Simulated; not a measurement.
## Sn3O: competing structures

These are results of DFT PBE, scalar-relativistic, plane waves, PAW, not measurements. All cells share a 420 eV cutoff and Γ-centred k meshes spaced at most about 0.3 Å⁻¹ (about 0.25 or finer for metals, 2π included). No spin polarisation.

Energies over the elements count from the elements' standard structures at the same level (O₂ as a molecule), with no fitted energy shifts. The references include grey tin.

Temperature and zero-point effects are left out. The comparison covers the computed candidates alone. For metals, differences of a few meV/atom aren't resolved.

Invented guesses were relaxed alike, and ends that match in structure were merged. ΔE counts from the first row. Coordination counts Sn atoms around O (those within 1.25 times the shortest such distance or 1.15 times the sum of covalent radii, 1.27 where that leaves under three; a plus sign parts nearer from farther groups; the shortest distance is added where it exceeds 1.18 times the sum of covalent radii). The ends were matched against large subsets of the Crystallography Open Database and the Materials Project, so a missing match doesn't prove that a structure is unreported.

```json
{"#": "1", "reached from": "a known structure type", "type and space group": "anti-AlF3, R-3c (No. 167)", "atoms": "8", "Å³/atom": "22.9", "coordination": "O 6 from 2.5 Å", "ΔE (meV/atom)": "0", "gap on mesh (eV)": "0.00", "in databases": "-"}
{"#": "2", "reached from": "a known structure type", "type and space group": "P6_322 (No. 182)", "atoms": "8", "Å³/atom": "22.9", "coordination": "O 6 from 2.5 Å", "ΔE (meV/atom)": "2", "gap on mesh (eV)": "0.00", "in databases": "-"}
{"#": "3", "reached from": "random cell", "type and space group": "Im-3m (No. 229)", "atoms": "4", "Å³/atom": "23.3", "coordination": "O 6 from 2.9 Å", "ΔE (meV/atom)": "214", "gap on mesh (eV)": "0.00", "in databases": "no match"}
{"#": "4", "reached from": "anti-BiF3 (D0_3) type (Fm-3m)", "type and space group": "BiF3 (D0_3), Fm-3m (No. 225)", "atoms": "4", "Å³/atom": "21.4", "coordination": "O 8+6 from 3.0 Å", "ΔE (meV/atom)": "335", "gap on mesh (eV)": "0.00", "in databases": "no match"}
```

The first two are tied within the noise. The first: Space group R-3c (No. 167), trigonal, a = 5.762 Å, c = 19.074 Å. Sn has 2 O at 2.49 Å, 6 Sn at 3.32–3.33 Å and 6 Sn at 3.71–3.72 Å; O is surrounded by 6 Sn at 2.49 Å. Its energy over the elements is −0.22 eV/atom. It lies below the elements, which doesn't yet make it stable against other compounds or structures. An observed structure of this formula, if there is one, may be missing.

```yaml
crystal:
  lattice:
    - [2.88119, 1.66346, 6.35809]
    - [-2.88119, 1.66346, 6.35809]
    - [0.00000, -3.32692, 6.35809]
  atoms:
    - { symbol: Sn, position: [0.58253, 0.91747, 0.25000] }
    - { symbol: Sn, position: [0.25000, 0.58253, 0.91747] }
    - { symbol: Sn, position: [0.91747, 0.25000, 0.58253] }
    - { symbol: Sn, position: [0.41747, 0.08253, 0.75000] }
    - { symbol: Sn, position: [0.75000, 0.41747, 0.08253] }
    - { symbol: Sn, position: [0.08253, 0.75000, 0.41747] }
    - { symbol: O, position: [0.00000, 0.00000, 0.00000] }
    - { symbol: O, position: [0.50000, 0.50000, 0.50000] }
```

The second: Space group P6_322 (No. 182), hexagonal, a = 6.054 Å, c = 5.785 Å. Around Sn lie 2 O at 2.48 Å and 12 Sn at 3.49–3.53 Å; O is surrounded by 6 Sn at 2.48 Å. Counting Sn atoms around O, the first and the second both have O 6 from 2.5 Å. Cells relaxed within their symmetry can be saddle points.

```
Sn O
1.0
     6.05374    0.00000    0.00000
    -3.02687    5.24269    0.00000
     0.00000    0.00000    5.78485
Sn O
6 2
Direct
  0.33392 0.00000 0.00000
  0.33392 0.33392 0.50000
  0.00000 0.33392 0.00000
  0.66608 0.00000 0.50000
  0.66608 0.66608 0.00000
  0.00000 0.66608 0.50000
  0.33333 0.66667 0.25000
  0.66667 0.33333 0.75000
```
